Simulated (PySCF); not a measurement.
Molecule: C2O2H4, in a box.

```
C O H
1.0
    13.00000    0.00000    0.00000
     0.00000   12.00000    0.00000
     0.00000    0.00000   12.00000
C O H
2 2 4
Direct
  0.42508 0.54424 0.46480
  0.50880 0.52370 0.52515
  0.58905 0.59345 0.53114
  0.52601 0.43207 0.58824
  0.41954 0.62039 0.41743
  0.36218 0.48546 0.46254
  0.63982 0.56057 0.57942
  0.46769 0.38311 0.58280
```

Program: PySCF 2.14.0. Alike in all runs: task atomic charges; potentials or basis 6-31g* (all-electron); no spin polarisation; cell as given; k mesh 1 × 1 × 1; smearing fixed.

Q: Order these runs on this cell by their band gap on the k mesh, lowest first.
A. level MN15-L+D3; three-body dispersion term no
B. level B3PW91+D3; three-body dispersion term no; exxdiv ewald
C. level PBEsol+D4; three-body dispersion term yes
D. level revTPSS+D4; three-body dispersion term yes

A: C (5.64 eV), D (6.01 eV), A (6.80 eV), B (7.64 eV).

Caveats: this is a molecule in a periodic box at the Γ point, so its band gap is the HOMO-LUMO gap; the basis of atomic orbitals isn't converged, which shifts pressures, moduli and gaps; the D4 parameters stored for this functional may belong to another (some runs).

Runs at the PBE level aren't shown here.

Cost: 4 timed runs behind this (inputs of 8 atoms) took 17 to 20 s of wall time each, on 2 threads of Intel Xeon at 2.7 GHz. The hosts were shared, so the times are rough.
